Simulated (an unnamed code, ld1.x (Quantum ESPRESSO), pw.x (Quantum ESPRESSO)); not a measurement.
# Si (Z = 14): does the TM potential hold in the solid?

* Element: Si
* Generator: ld1.x (Quantum ESPRESSO) 7.5
* Type: norm-conserving Troullier–Martins (Kleinman–Bylander form)
* Functional: LDA (PW92)
* Relativity: scalar-relativistic
* Frozen core: [Ne]
* Valence charge: 4
* Reference configuration: 3s2 3p2
* Partial waves: 3p (bound): rc 1.60 bohr; 3s (bound): rc 1.75 bohr
* Local potential: the s channel
* Core correction: Bessel-smoothed model core inside 1.30 bohr

Atomic tests: cutoffs needed: 25 Ry and 45 Ry (the cutoffs (Ry, on a coarse ladder) from which the occupation-weighted sum of valence levels, in a spherical-Bessel basis at the reference potential, stays within 10 and 1 mRy of its value at 400 Ry); ghost test: no extra level below or beside the all-electron valence levels (p, s, d, f tested) (spherical-Bessel basis up to 400 Ry, 20 bohr box); largest excitation error: +48 meV (all-electron minus pseudo) for 3s1 3p0, out of 7 test configurations.

Crystal test: fcc Si in pw.x 7.5, no spin, 15³ k-points, Fermi–Dirac smearing 0.01 Ry, cutoffs 55/220 Ry. The reference is all-electron LAPW (unnamed code) with the same functional, mesh and smearing; V0 and B0 come from Birch–Murnaghan fits to the pressures at five volumes. Errors are pseudo minus all-electron; Δ is the rms difference of the E(V) curves that follow from these fits, minima aligned, over ±6 % about the mean V0. Mesh and smearing are coarse, so the numbers serve the comparison and aren't converged zero-temperature values; the lattice is a test structure that the element need not adopt.

| V (Å³/atom) | P all-electron (GPa) | P pseudo (GPa) |
| --- | --- | --- |
| 13.158 | 5.68 | 25.69 |
| 13.504 | 2.89 | 21.18 |
| 13.850 | 0.45 | 17.18 |
| 14.196 | -1.71 | 13.63 |
| 14.543 | -3.61 | 10.47 |

All-electron: a0 = 3.818 Å (V0 = 13.92 Å³/atom), B0 = 90.0 GPa.

Pseudopotential: mean pressure error (GPa): +16.89. The pressure does not cross zero within the volumes sampled, so no fit is given. This is a poor potential for the solid. The atomic tests give no hint of an error of this size, and its cause was not traced.

Q: At the middle volume, how do free energy and pressure move when the wave cutoff is lowered (ecutrho kept at four times it)?

A:

```json
{"cutoff (Ry)": "25", "shift of F (meV/atom)": "+123.3", "shift of P (GPa)": "-1.52"}
{"cutoff (Ry)": "33", "shift of F (meV/atom)": "+44.2", "shift of P (GPa)": "-1.75"}
{"cutoff (Ry)": "44", "shift of F (meV/atom)": "+2.2", "shift of P (GPa)": "-0.25"}
```

The run at the middle volume (120 k-points, 7 iterations) took about 5.7 s on one core of a shared host (Intel(R) Xeon(R) Platinum 8488C, 192 threads, 744 GiB, load 79).
